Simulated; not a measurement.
All numbers below come from DFT PBE, scalar-relativistic, plane waves, PAW. All cells share a 420 eV cutoff and Γ-centred k meshes spaced at most about 0.3 Å⁻¹ (about 0.25 or finer for metals, 2π included). No spin polarisation.

Each guess is relaxed in cell and atoms at zero pressure, on a coarse mesh first where it starts far from rest and then on a converged one. The steps can't lower the symmetry of the start, but it can rise. Energies are static (0 K, no zero-point motion).

Two unrelaxed guesses for Zr₃Si₂F:

Guess 1.

```xyz
6
Lattice="5.3825 0.0000 0.0000 -2.6912 4.6613 0.0000 0.0000 0.0000 3.5733" Properties=species:S:1:pos:R:3 pbc="T T T"
Zr   -1.3456    2.3307    1.7867
Zr    1.3456    2.3307    1.7867
Zr    2.6912    0.0000    1.7867
Si    2.6913    1.5538    0.0000
Si    0.0000    3.1076    0.0000
F     0.0000    0.0000    0.0000
```

Guess 2.

```xyz
6
Lattice="2.5473 1.4707 4.1717 -2.5473 1.4707 4.1717 0.0000 -2.9414 4.1717" Properties=species:S:1:pos:R:3 pbc="T T T"
Zr    1.2737   -0.7353    4.1717
Zr   -1.2737   -0.7353    4.1717
Zr    0.0000    1.4707    4.1717
Si    0.0000    0.0000    1.5520
Si    0.0000    0.0000   10.9630
F     0.0000    0.0000    6.2575
```

Task: Which guess leads to the lower structure, and by how much?

Result: Guess 2 ends lower, by 0.52 eV/atom. Guess 1: P6/mmm at 14.9 Å³/atom → P6/mmm at 23.7 Å³/atom; Guess 2: R-3m at 15.6 Å³/atom → R-3m at 17.1 Å³/atom. The shortest distance is 2.67 Å (Zr–Si) in the end of guess 1 and 2.28 Å (Si–Si) in the end of guess 2. The end of guess 2 holds Si–Si pairs (shortest 2.28 Å); in the end of guess 1 the shortest Si–Si distance is 3.71 Å. End of guess 1. Conventional cell: a = 6.648 Å, c = 3.714 Å. Around Zr lie 4 Si at 2.67 Å, 4 Zr at 3.32 Å, 2 Zr at 3.71 Å and 4 F at 3.81 Å; Si is surrounded by 6 Zr at 2.67 Å, 5 Si at 3.71–3.84 Å and 3 F at 3.84 Å; F is surrounded by 2 F at 3.71 Å, 12 Zr at 3.81 Å and 6 Si at 3.84 Å (long contacts). End of guess 2. Conventional cell: a = 5.985 Å, c = 9.903 Å. Zr has 2 F at 2.39 Å, 2 Si at 2.77 Å and 4 Zr at 2.99 Å; around Si lie 1 Si at 2.28 Å and 3 Zr at 2.77 Å; F has 6 Zr at 2.39 Å.

Ends held by symmetry can be saddle points. A magnetic state wasn't ruled out in cells without spin, among them R-3m, P6/mmm.
